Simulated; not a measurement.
A plane-wave DFT run (scalar-relativistic PAW potentials unless the input names others): input and command.

```yaml
crystal:
  lattice:
    - [3.1248690574, 0.0, 0.0]
    - [-1.5624345287, 2.7062159872, 0.0]
    - [0.0, 0.0, 5.9954940925]
  atoms:
    - { symbol: W, position: [0.3333333333, 0.6666666667, 0.0254830051] }
    - { symbol: W, position: [0.6666666667, 0.3333333333, 0.5254830051] }
    - { symbol: C, position: [0.3333333333, 0.6666666667, 0.3566169949] }
    - { symbol: C, position: [0.6666666667, 0.3333333333, 0.8566169949] }
basis:
  ecutwfc: 420
kpoints:
  mp_grid: { grid: [18, 18, 8] }
hamiltonian:
  xc: pbe
scf:
  occupations: { method: gaussian, width: 2.0 }
  max_iter: 80
output:
  forces: true
  eigenvalues: true
  stress: true
```

```bash
dft run input.yaml --threads 1 --pin off --max-ram 2560MiB --backend cpu --events-out ev --progress --plain --runs-dir out
```

Abridged log:
```
band count auto-derived: 27 (N_el = 36.0; filled up to band 18; 22 by the electrons, moments and atoms)
Pseudopotentials: kind: paw
Pseudopotential: W, paw, valence charge 14, recommended cutoff 420 eV (normal)
Pseudopotential: C, paw, valence charge 4, recommended cutoff 420 eV (normal)
Functional definition: PBE
Crystal: 4 atoms, lattice volume = 50.701 Å³
Basis set: ecut = 420 eV, 993 PW (Γ), exchange–correlation on 48×48×90 points (8 copies of the dense FFT grid, shifted against one another)
Bands: 27, of which v1, the nominal top of the filled ones, is band 18 counted from 1 (17 counted from 0)
Symmetry: 12 space group operations
Space group: P63mc (ITA 186), of the structure as read, at distance tolerance 3.7e-5 Å
k-points: 185 of 2592 (time reversal used)
Initial density: superposition of atomic densities (neutral atoms: chi_scale 0, normalization atom), corrected by the library's trained network
Initial wavefunctions: pseudopotential atomic-orbital guess
Functional: x = pbe(κ = 0.804, μ = 0.21951497), c = pbe(β = 0.06672455)
SCF iter   1: F=—  HF=-21271.459968 eV  |F-HF|=—  |Δ(HF+E_count)|=         —  Δρ=9.78e-3  dr2=2.76e-2  ethr=1.77e-3  ⟨swp⟩=4.5  Hψ=20766  notcnv=0
SCF iter   2: F=—  HF=-21271.458199 eV  |F-HF|=—  |Δ(HF+E_count)|=   1.77e-3  Δρ=5.74e-3  dr2=1.02e-2  ethr=7.67e-5  ⟨swp⟩=1.0  Hψ=6475  notcnv=0
SCF iter   3: F=—  HF=-21271.457051 eV  |F-HF|=—  |Δ(HF+E_count)|=   1.15e-3  Δρ=5.89e-4  dr2=1.66e-4  ethr=2.82e-5  ⟨swp⟩=2.2  Hψ=6987  notcnv=0
SCF iter   4: F=—  HF=-21271.457051 eV  |F-HF|=—  |Δ(HF+E_count)|=   3.87e-7  Δρ=1.45e-4  dr2=9.35e-6  ethr=4.61e-7  ⟨swp⟩=2.5  Hψ=7364  notcnv=0
SCF iter   5: F=—  HF=-21271.457053 eV  |F-HF|=—  |Δ(HF+E_count)|=   2.22e-6  Δρ=3.43e-5  dr2=5.65e-7  ethr=2.60e-8  ⟨swp⟩=2.3  Hψ=7276  notcnv=0
SCF iter   6: F=-21271.457053 eV  HF=-21271.457053 eV  |F-HF|=1.44e-8  |Δ(HF+E_count)|=   3.37e-7  Δρ=7.48e-6  dr2=2.58e-8  ethr=2.78e-10  ⟨swp⟩=6.1  Hψ=19848  notcnv=0
SCF 1 converged in 6 iterations: F = -21271.457053 eV  dr2 = 2.58e-8
SCF converged after 6 iterations
Free energy (F): -21271.457053 eV
Harris-Foulkes:  -21271.457053 eV  (|F-HF|=1.44e-8)
Internal energy: -21267.404772 eV  (E = F + TS)
E sigma→0 (E₀):  -21269.430913 eV
Entropy (-TS):   -4.052281 eV (-1013.070 meV/atom)
Fermi energy:    16.562200 eV
--- Forces (eV/Å), atoms counted from 1 ---
  atom   1  W      0.00000000     0.00000000    -0.75912213
  atom   2  W      0.00000000     0.00000000    -0.75912213
  atom   3  C      0.00000000     0.00000000     0.75915951
  atom   4  C      0.00000000     0.00000000     0.75915951
--- Stress (GPa, compression-positive) ---
        7.840108       0.000000       0.000000
        0.000000       7.840108       0.000000
        0.000000       0.000000      10.471638
  P = ⅓ Tr σ = 8.7173 GPa (87.173 kbar)
```

Q: What should be changed?

A: The fault is a smearing of electronvolts (scf.occupations: {"method": "gaussian", "width": 0.1} → {"method": "gaussian", "width": 2.0}, the first being the value of the sound run). Setting it back cures it. The run converged all the same, with an energy at zero smearing 39.82 meV/atom above the reference's, pressure 8.72 GPa, largest force 0.759 eV/Å, no gap on the mesh, so convergence alone doesn't show that an input is right. A reference run on usual settings, whose relaxation ended at this geometry, converged, and the end of its own relaxation has pressure -0.01 GPa, largest force 0.000 eV/Å, no gap on the mesh.

Timing: of two timed runs behind this (inputs of 4 atoms), the shorter needed 46 s of wall time and the longer 4.6 min, on one thread (processor not recorded). For example: PBE cell relaxation, 4.6 min. The program was a development build.
